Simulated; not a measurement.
Method: DFT PBE, scalar-relativistic, plane waves, PAW. All cells share a 420 eV cutoff and Γ-centred k meshes spaced at most about 0.3 Å⁻¹ (about 0.25 or finer for metals, 2π included). No spin polarisation.

Each guess is relaxed in cell and atoms at zero pressure, on a coarse mesh first where it starts far from rest and then on a converged one. The steps can't lower the symmetry of the start, but it can rise. Energies are static (0 K, no zero-point motion).

Two unrelaxed guesses for MgSi₃N₂:

A.

```yaml
crystal:
  lattice:
    - [2.32847, 1.34434, 4.80296]
    - [-2.32847, 1.34434, 4.80296]
    - [0.00000, -2.68868, 4.80296]
  atoms:
    - { symbol: Mg, position: [0.00000, 0.00000, 0.00000] }
    - { symbol: Si, position: [0.50000, 0.50000, 0.50000] }
    - { symbol: Si, position: [0.32935, 0.32935, 0.32935] }
    - { symbol: Si, position: [0.67065, 0.67065, 0.67065] }
    - { symbol: N, position: [0.77773, 0.77773, 0.77773] }
    - { symbol: N, position: [0.22227, 0.22227, 0.22227] }
```

B.

```yaml
crystal:
  lattice:
    - [2.43643, 1.40667, 3.94020]
    - [-2.43643, 1.40667, 3.94020]
    - [0.00000, -2.81335, 3.94020]
  atoms:
    - { symbol: Mg, position: [0.00000, 0.00000, 0.00000] }
    - { symbol: Si, position: [0.00000, 0.50000, 0.00000] }
    - { symbol: Si, position: [0.50000, 0.00000, 0.00000] }
    - { symbol: Si, position: [0.00000, 0.00000, 0.50000] }
    - { symbol: N, position: [0.62259, 0.62259, 0.62259] }
    - { symbol: N, position: [0.37741, 0.37741, 0.37741] }
```

Question: Where do they end, and which end is lower?

Answer: B ends lower, by 24 meV/atom. A: R-3m at 15.0 Å³/atom → R-3m at 13.6 Å³/atom; B: R-3m at 13.5 Å³/atom → R-3m at 15.9 Å³/atom. The shortest distance is 1.67 Å (Si–N) in the end of A and 1.89 Å (Si–N) in the end of B. The end of A holds Si–Si units of three or more atoms (shortest 2.52 Å); the end of B holds Si–Si nets (shortest 2.37 Å). End of A. Conventional cell: a = 4.777 Å, c = 12.389 Å. Mg has 2 N at 2.01 Å; Si on a site of symmetry -3m has 2 Si at 2.52 Å and 6 N at 2.76 Å; N is surrounded by 1 Si at 1.67 Å, 1 Mg at 2.01 Å, 3 Si at 2.76 Å and 3 N at 2.76 Å; 1 more site not described. End of B. Conventional cell: a = 4.738 Å, c = 14.686 Å. Mg has 6 Si at 2.80 Å and 6 N at 2.96 Å; Si is surrounded by 2 N at 1.89 Å, 4 Si at 2.37 Å and 2 Mg at 2.80 Å; N is surrounded by 3 Si at 1.89 Å and 3 Mg at 2.96 Å.

Ends held by symmetry can be saddle points. Neither end is the lowest form computed: that has space group Fmmm (No. 69) and lies 0.42 eV/atom below the better end. Even the lowest of the cells shown lies +0.60 eV/atom against the elements. The k mesh leaves some 4 meV/atom of noise in the energy of each metallic cell. Some structure types and database cells were kept out of the candidates from the start, so a known form may be missing.
